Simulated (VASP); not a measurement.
# InP, energy difference of two geometries: which settings are enough?

InP, F-43m (no. 216), 2 atoms in the cell. R2SCAN, energy difference of two geometries; PAW potentials In_d, P (PBE set). VASP 6.6.1.

Wanted: energy difference within 0.5 meV/atom.

What the run is for: energy difference; Second geometry: volume scaled by 0.96.

Caution: the series after EDIFF ran at its loose choice, so their scatter is partly unfinished convergence.

The series start from Plane-wave cutoff (eV): 330; k-point mesh: 7 × 7 × 7; Precision mode (PREC): Accurate; Electronic threshold (eV): 1e-6; Aspherical gradient terms in the spheres (LASPH): yes; Electronic algorithm: ALGO=Normal. Each series keeps the choices made before it, and each single choice may use up half of a tolerance. Times cover all steps of a run.

## Plane-wave cutoff (eV)

| Plane-wave cutoff (eV) | Energy difference (meV/atom) | Time (s) |
|---|---|---|
| 200 | 30.02 | 85 |
| 260 | 20.52 | 74 |
| 290 | 20.33 | 86 |
| 330 | 20.61 | 96 |
| 380 | 20.40 | 139 |
| 450 | 20.44 | 165 |
| 540 | 20.42 | 165 |
| 680 (reference) | 20.41 | 260 |

Chosen: 260, the loosest value from which every tighter one stays within half of the tolerance.

## k-point mesh

| k-point mesh | Energy difference (meV/atom) | Time (s) |
|---|---|---|
| 2 × 2 × 2 | 47.92 | 68 |
| 3 × 3 × 3 | 26.53 | 66 |
| 4 × 4 × 4 | 21.86 | 68 |
| 5 × 5 × 5 | 20.95 | 64 |
| 7 × 7 × 7 | 20.52 | 74 |
| 8 × 8 × 8 | 20.69 | 80 |
| 10 × 10 × 10 | 20.58 | 164 |
| 13 × 13 × 13 (reference) | 20.57 | 228 |

Chosen: 7 × 7 × 7.

## Precision mode (PREC)

| Precision mode (PREC) | Energy difference (meV/atom) | Time (s) |
|---|---|---|
| SingleN | 21.14 | 44 |
| Normal | 20.98 | 32 |
| Accurate (reference) | 20.52 | 74 |

Chosen: Accurate; the one before it in the list is off by more than half of the tolerance.

## Electronic threshold (eV)

| Electronic threshold (eV) | Energy difference (meV/atom) | Time (s) |
|---|---|---|
| 0.001 | 20.88 | 73 |
| 0.0001 | 20.47 | 84 |
| 1e-5 | 20.47 | 59 |
| 1e-6 | 20.52 | 74 |
| 1e-7 (reference) | 20.52 | 83 |

Chosen: 0.0001.

The chosen value ran slower here than the next tighter one.

## Aspherical gradient terms in the spheres (LASPH)

| Aspherical gradient terms in the spheres (LASPH) | Energy difference (meV/atom) | Time (s) |
|---|---|---|
| no | 20.47 | 42 |
| yes (reference) | 20.47 | 84 |

Chosen: no.

## Electronic algorithm

| Electronic algorithm | Energy difference (meV/atom) | Time (s) |
|---|---|---|
| ALGO=Normal | 20.47 | 42 |
| ALGO=Fast | 20.54 | 60 |
| ALGO=VeryFast | 20.48 | 67 |
| ALGO=All ISEARCH=1 | 20.53 | 48 |
| ALGO=All ISEARCH=0 | 20.53 | 45 |
| ALGO=Damped TIME=0.4 | 20.54 | 43 |
| ALGO=Damped TIME=0.1 | 20.51 | 62 |
| ALGO=Old Fast | 20.59 | 63 |

Chosen: ALGO=Normal; no other choice that stays within half of the tolerance saves 30 % of the time.

## All choices together

| Input | Energy difference (meV/atom) | Time (s) |
|---|---|---|
| the program's defaults (naive) | 22.71 | 7.8 |
| chosen settings | 20.47 | 42 |
| reference settings throughout | 20.45 | 875 |

The tolerance is met.

## The input

INCAR:
```
SYSTEM = InP
  METAGGA = R2SCAN
  ISMEAR = 0
  SIGMA = 0.03
  LWAVE = .False.
  LCHARG = .False.
  ISIF = 2
  PREC = Accurate
  LASPH = .False.
  LREAL = .False.
  ALGO = Normal
  EDIFF = 1E-4
  NELM = 120
  GGA_COMPAT = .False.
  ENCUT = 260
  EFERMI = MIDGAP
  LMIXTAU = .True.
```

KPOINTS:
```
Automatic mesh
0
Gamma
  7 7 7
  0 0 0
```

POSCAR.step1:
```
InP
1.0
    0.0000000000      2.9305000000      2.9305000000
    2.9305000000      0.0000000000      2.9305000000
    2.9305000000      2.9305000000      0.0000000000
In P
1 1
Direct
    0.0000000000      0.0000000000      0.0000000000
    0.7500000000      0.7500000000      0.7500000000
```

POSCAR.step2:
```
InP
1.0
    0.0000000000      2.8908937935      2.8908937935
    2.8908937935      0.0000000000      2.8908937935
    2.8908937935      2.8908937935      0.0000000000
In P
1 1
Direct
    0.0000000000      0.0000000000      0.0000000000
    0.7500000000      0.7500000000      0.7500000000
```

Commands (each step's output is kept before the next begins):
```
cat potpaw_PBE.64/In_d/POTCAR potpaw_PBE.64/P/POTCAR > POTCAR
cp POSCAR.step1 POSCAR
mpirun -np 1 vasp_std > vasp.out
cp POSCAR.step2 POSCAR
mpirun -np 1 vasp_std > vasp.out
```

The chosen input took VASP 6.6.1 42 s on 1 core (Intel Xeon Platinum 8375C @ 2.90GHz (Ice Lake)), a shared host.

## An input that fails: too few bands

VASP's message: The number of bands is not sufficient to hold all electrons. I am sorry, but this calculation does not make sense. If you want to calculate only selected states, you need to set either EFERMI or EREF. EREF specifies around which energy states are supposed to be calculated. I found NBANDS = 8, NELECT = ….

Changes against the starting input:
```
- NELM = 120
+ NELM = 74
+ NBANDS = 8
```
